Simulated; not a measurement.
Level of theory: DFT PBE, scalar-relativistic, plane waves, PAW, and for the lanthanide a 4f-in-core norm-conserving potential. Cutoff 690 eV, Γ-centred meshes of about 0.25 Å⁻¹ or finer for metals and 0.3 Å⁻¹ for insulators (2π included), Gaussian smearing. No spin polarisation.

All energies are static (0 K, no zero-point motion).

Compare these two cells of TmB₄, each relaxed at this level.

1.

```
CELL_PARAMETERS angstrom
-1.66535 1.66535 3.95735
1.66535 -1.66535 3.95735
1.66535 1.66535 -3.95735
ATOMIC_POSITIONS crystal
Tm 0.00000 0.00000 0.00000
B 0.63345 0.63345 0.00000
B 0.36655 0.36655 0.00000
B 0.25000 0.75000 0.50000
B 0.75000 0.25000 0.50000
```

2.

```
CELL_PARAMETERS angstrom
2.27941 1.31602 3.57404
-2.27941 1.31602 3.57404
0.00000 -2.63203 3.57404
ATOMIC_POSITIONS crystal
Tm 0.22818 0.22818 0.22818
B 0.98000 0.98000 0.98000
B 0.77704 0.41757 0.77704
B 0.77704 0.77704 0.41757
B 0.41757 0.77704 0.77704
```

Question: Which would you expect to be lower, and how large is the difference?

Answer: Cell 2 is lower, by 89 meV/atom. Cell 1 has space group I4/mmm (No. 139), 8.8 Å³/atom and no gap on its mesh; cell 2 has space group R3m (No. 160), 12.9 Å³/atom and no gap. Counting B atoms around Tm (those within 1.25 times the shortest such distance or 1.15 times the sum of covalent radii, 1.27 where that leaves under three; a plus sign parts nearer from farther groups), cell 1 has Tm 16+2 and cell 2 has Tm 10+3. Cell 1 and cell 2 both hold B–B nets. The lower one is the more open, so pressure narrows the difference. Both come from trial cells of a structure search, whose lowest cell (Pmmm, 11.0 Å³/atom) lies 80 meV/atom below the lower of the two.

Cells relaxed within their symmetry can be saddle points. Some types were kept out of the candidates beforehand, so the set may lack a known form.

The lanthanide is trivalent by construction, without f bands, f moments or other valences.

Run times: 3 of the runs behind this (PBE cell relaxation; inputs of 5 atoms) took 84 s to 2.8 min of wall time each, on one thread of Intel Xeon Platinum 8375C (Ice Lake). Launch command: `dft run input.yaml --threads 1 --pin off --max-ram 2816MiB --backend cpu --events-out ev --progress --plain --runs-dir out`. The hosts were shared, and the program was a development build.
